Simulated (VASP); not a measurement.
The system is GaAs.

```
CELL_PARAMETERS angstrom
5.45633 0.00000 0.00000
0.00000 2.45426 2.07716
0.00000 -2.45426 2.07716
ATOMIC_POSITIONS crystal
Ga 0.00000 0.13801 0.13801
As 0.00000 0.69430 0.69430
```

The cell was built by a generator and needn't be a form met in nature.

```yaml
Program: VASP 6.6.1
Task: relaxation of cell and atoms
Functional: PBE
Potentials_or_basis: VASP PAW PBE potentials, release 64 (Ga_d, As)
Cutoff: 600 eV
k_mesh: 5 × 8 × 8
Occupations: gaussian, width 0.05 eV
Spin: no spin polarisation
```

At the start: pressure 38.8 GPa; volume 27.82 Å³/atom.

How do energy, volume and symmetry change on relaxing?

Over 22 steps the energy falls by 1955.3 meV/atom and the volume is 39.16 Å³/atom (+40.8 %); space group Amm2 (No. 38, to 0.05 Å).

Step by step:
| step | energy change (eV) | largest force (eV/Å) | pressure (GPa) | volume (Å³) |
| --- | --- | --- | --- | --- |
| 1 | 0.0000 | 12.6113 | 38.84 | 55.63 |
| 2 | -0.6618 | 8.0372 | 2.69 | 118.16 |
| 3 | -0.9598 | 7.4729 | 2.56 | 114.32 |
| 4 | -1.1647 | 7.0781 | 2.46 | 111.42 |
| 5 | -1.8155 | 6.0196 | 2.44 | 98.97 |
| 6 | -0.9137 | 0.1219 | -11.58 | 120.94 |
| 7 | -2.6009 | 0.0175 | -5.82 | 108.47 |
| 8 | -2.6560 | 0.2699 | -5.10 | 106.90 |
| 9 | -2.6698 | 0.6414 | -4.36 | 105.40 |
| 10 | -3.5075 | 0.2509 | -4.05 | 89.68 |
| 11 | 16.7535 | 40.3995 | 167.37 | 47.04 |
| 12 | -3.5887 | 0.3004 | -3.70 | 87.95 |
| 13 | -2.8923 | 3.9507 | 15.55 | 66.72 |
| 14 | -3.7919 | 0.0343 | -2.30 | 83.07 |
| 15 | -3.8565 | 0.8681 | 1.25 | 76.44 |
| 16 | -3.8739 | 0.5135 | -0.01 | 78.65 |
| 17 | -3.8737 | 0.5878 | 0.34 | 78.14 |
| 18 | -3.8998 | 0.3124 | 0.53 | 77.72 |
| 19 | -3.9074 | 0.0455 | 0.56 | 77.33 |
| 20 | -3.9090 | 0.0067 | -0.54 | 78.99 |
| 21 | -3.9106 | 0.0118 | -0.04 | 78.34 |
| 22 | -3.9106 | 0.0127 | -0.02 | 78.32 |

Final structure:
```
Ga As
1.0
     5.41174    0.00000    0.00000
     0.00000    2.07013    3.49544
     0.00000   -2.07013    3.49544
Ga As
1 1
Direct
  0.00000 0.24798 0.24798
  0.00000 0.58433 0.58433
```

Caveat: the volume moved by over 15 % at a fixed basis, so the end points are rough; this functional lacks dispersion, which binds the layers, so the pressure and a relaxed spacing across them are unreliable, and here the layers came unbound.

Time and hardware: the PBE cell relaxation behind this (2 atoms in its input) took 5.5 min on one MPI rank of Intel Xeon 6975P-C (Granite Rapids). Command: `mpirun -np 1 vasp_std > vasp.out`. The host was shared with other jobs.
